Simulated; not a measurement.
# What DFT gives for CaV3

```
CELL_PARAMETERS angstrom
4.04615 -0.07299 -0.00605
-0.07299 4.19900 0.08382
-0.00605 0.08382 4.10553
ATOMIC_POSITIONS crystal
Ca 0.99850 0.00275 0.98634
V 0.01424 0.46981 0.47279
V 0.48964 0.98923 0.51148
V 0.47642 0.48372 0.96722
```

Level: PBE, non-collinear spin; 420 eV; 5×4×5 (shifted by 0.5, 0, 0.5 steps) mesh; fermi-dirac occupations (width 0.1 eV); the program, fixed geometry.

Magnetic state (reached from a saved solution, and it need not be the lowest): V2 along (0.25, 0.94, 0.25), V3 along (-0.55, -0.23, -0.80), V4 along (0.36, -0.67, 0.65).

Electronic structure: It is a metal, with about 5.9 states/eV a cell as the mean within 0.25 eV of the Fermi level, mostly V d (85 %).
Forces: The largest is on Ca1: 1.09 eV/Å, components (-0.54, -0.89, 0.33). It makes 159° with the line to a nearest neighbour, V4 at 2.75 Å, pointing away from it.
Stress: The pressure is 4.0 GPa (compression positive), so with the atoms held at these fractions the cell would first expand; the forces are large, so a full relaxation may end otherwise. The principal stresses 2.0, 3.7, 6.3 GPa differ, so its shape would change too.
Charges: Bader charges in e: Ca +0.94, V -0.33 to -0.29. In the mean Ca gives up most and V takes most.
Formation energy: 0.97 eV an atom against the elements' usual phases (free molecules for gases, crystals otherwise, with no correction for O₂ or N₂), so at this geometry it isn't bound against them. Relaxing would lower it.
Moments: V2 1.57, V3 1.80, V4 1.65 μB of spin moment in Bader basins; net size 0.06 μB a cell.

Origin: a cell with some sites substituted, so it need not be a known compound. Caveats: the k mesh is coarse if the cell is a metal.

Cost: the run behind this (4 atoms in its input) took 1.9 min of wall time on 2 threads (processor not recorded). The program was a development build.
